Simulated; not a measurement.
Computed with DFT PBE, scalar-relativistic, plane waves, PAW. All cells share a 420 eV cutoff and Γ-centred k meshes spaced about 0.3 Å⁻¹ or finer (0.25 for metals, 2π included). No spin polarisation.

A search over trial structures of InBiO₂ gave this relaxed cell.

```xyz
8
Lattice="3.3902 0.0000 0.0000 -1.6951 2.9360 0.0000 0.0000 0.0000 13.9621" Properties=species:S:1:pos:R:3 pbc="T T T"
In    0.0000    0.0000    0.0000
In    0.0000    0.0000    6.9811
Bi    1.6951    0.9787   10.4716
Bi    0.0000    1.9574    3.4905
O     1.6951    0.9787    8.0745
O     0.0000    1.9574    5.8876
O     1.6951    0.9787   12.8687
O     0.0000    1.9574    1.0935
```

Question: Is this structure dynamically stable?

Answer: As far as tested, yes. The phonons on a 3×3×1 q mesh of the computed 8-atom cell show no imaginary mode. (Phonon run: 12×12×4 k mesh, Gaussian smearing of 0.10 eV.) The optical modes at Γ run from 34 to 493 cm⁻¹. In is surrounded by 6 O at 2.24 Å; Bi is surrounded by 2 O at 2.40 Å; O is surrounded by 3 In at 2.24 Å and 1 Bi at 2.40 Å. The phonon run warned that its eigensolver hadn't fully converged.

These runs have no spin–orbit coupling, which can matter for Bi. Phonons of metals hang on the k mesh and the smearing.

Wall-clock times, where recorded: PBE cell relaxation (8 atoms), 69 s on one thread; PBE phonon run, 11 min on 3 threads. They ran on Intel Xeon 6975P-C (Granite Rapids). Each time covers all that its run computed. The hosts were shared, and the program was a development build.
